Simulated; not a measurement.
# What DFT gives for KNa2AgO2

```yaml
crystal:
  lattice:
    - [10.18492, 0.04275, -0.02493]
    - [0.02281, 5.45136, 0.02336]
    - [-0.00972, 0.01707, 3.98835]
  atoms:
    - { symbol: O, position: [0.13895, 0.75044, 0.02933] }
    - { symbol: O, position: [0.85271, 0.23124, 0.00298] }
    - { symbol: O, position: [0.64962, 0.74823, 0.46235] }
    - { symbol: O, position: [0.35621, 0.28330, 0.48714] }
    - { symbol: Ag, position: [0.00061, 0.99103, 0.96720] }
    - { symbol: Ag, position: [0.49836, 0.48807, 0.50606] }
    - { symbol: K, position: [0.99963, 0.51587, 0.48829] }
    - { symbol: K, position: [0.48885, 0.98990, 0.97980] }
    - { symbol: Na, position: [0.27606, 0.39629, 0.98387] }
    - { symbol: Na, position: [0.74284, 0.60719, 0.98523] }
    - { symbol: Na, position: [0.75669, 0.10260, 0.47497] }
    - { symbol: Na, position: [0.24684, 0.88731, 0.47646] }
```

The numbers come from plane-wave PAW DFT: r2SCAN, no spin polarisation, 500 eV, 2×4×5 (shifted by 0, 0.5, 0 steps) k points, fermi-dirac occupations (width 0.1 eV). Nothing was relaxed.

Question: What is the band gap?

Answer: The gap on the k mesh is 2.02 eV; the mesh may miss the band edges, so the true gap of this level can be smaller.

Question: Which orbitals make up the band edges?

Answer: Within 0.7 eV of the edges, the states project mainly on O p (74 %) and Ag d (20 %) below the gap and on Na s (32 %), O p (18 %) and K s (17 %) above it.

Question: How is the charge shared?

Answer: Bader charges in e: K +0.79, Na +0.85, Ag +0.21, O -1.37 to -1.31. In the mean Na gives up most and O takes most.

Question: Is it stable against the elements?

Answer: -1.05 eV an atom against the elements' usual phases (free molecules for gases, crystals otherwise, with no correction for O₂ or N₂), so it is bound against them; other compounds may still compete. Relaxing would lower it.

Question: What do density and ELF say about some of the short contacts?

Answer: O–Ag at 1.84 Å: least valence density 1.16 e/Å³ and ELF 0.25 there. O–Na at 2.23 Å: least valence density 0.18 e/Å³ and ELF 0.03 there, a closed-shell (ionic or weak) contact. K–O at 2.65 Å: least valence density 0.15 e/Å³ and ELF 0.05 there, a closed-shell (ionic or weak) contact. These are pseudo-fields; inside the PAW spheres they differ from the all-electron ones.

Origin: a known structure type with other elements, at an estimated volume, so it need not be a known compound. Caveats: an odd or shifted mesh can miss the band edges, so this level's true gap may be smaller; atoms or cell far from equilibrium.

Time and hardware: the run behind this (12 atoms in its input) took 1.8 min of wall time on one thread (processor not recorded). The program was a development build.
